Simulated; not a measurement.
BeFe: reading a single point

```yaml
crystal:
  lattice:
    - [2.68860, 0.01997, 0.00238]
    - [0.01997, 2.60404, -0.08901]
    - [0.00238, -0.08901, 2.54791]
  atoms:
    - { symbol: Be, position: [0.93743, 0.90256, 0.00870] }
    - { symbol: Fe, position: [0.50490, 0.46333, 0.50149] }
```

The numbers come from plane-wave PAW DFT: PBE, no spin polarisation, 420 eV, 7×7×7 (shifted by 0.5, 0.5, 0.5 steps) k points, fermi-dirac occupations (width 0.0835 eV). Nothing was relaxed.

Electronic structure: It is a metal, with about 3.8 states/eV a cell as the mean within 0.25 eV of the Fermi level, mostly Fe d (91 %).
Formation energy: 0.14 eV an atom against the elements' usual phases (free molecules for gases, crystals otherwise, with no correction for O₂ or N₂), so at this geometry it isn't bound against them. Relaxing would lower it.
Stress: The pressure is 5.4 GPa (compression positive), so with the atoms held at these fractions the cell would first expand; the forces are large, so a full relaxation may end otherwise. The principal stresses -4.1, 3.4, 16.8 GPa differ, so its shape would change too.
Forces: The largest is on Fe2 (and as large on other atoms): 2.10 eV/Å, components (-1.63, -1.32, -0.06). It makes 143° with the line to a nearest neighbour, Be1 at 2.04 Å, pointing away from it.
Charges: Bader charges in e: Be +1.38, Fe -1.38. In the mean Be gives up most and Fe takes most.

Origin: a cell with some sites substituted, so it need not be a known compound. Caveats: no spin polarisation, so a magnetic state may lie lower; the k mesh is coarse if the cell is a metal; atoms or cell far from equilibrium.

Time and hardware: the run behind this (2 atoms in its input) took 27 s on 2 threads (processor not recorded). The program was a development build.
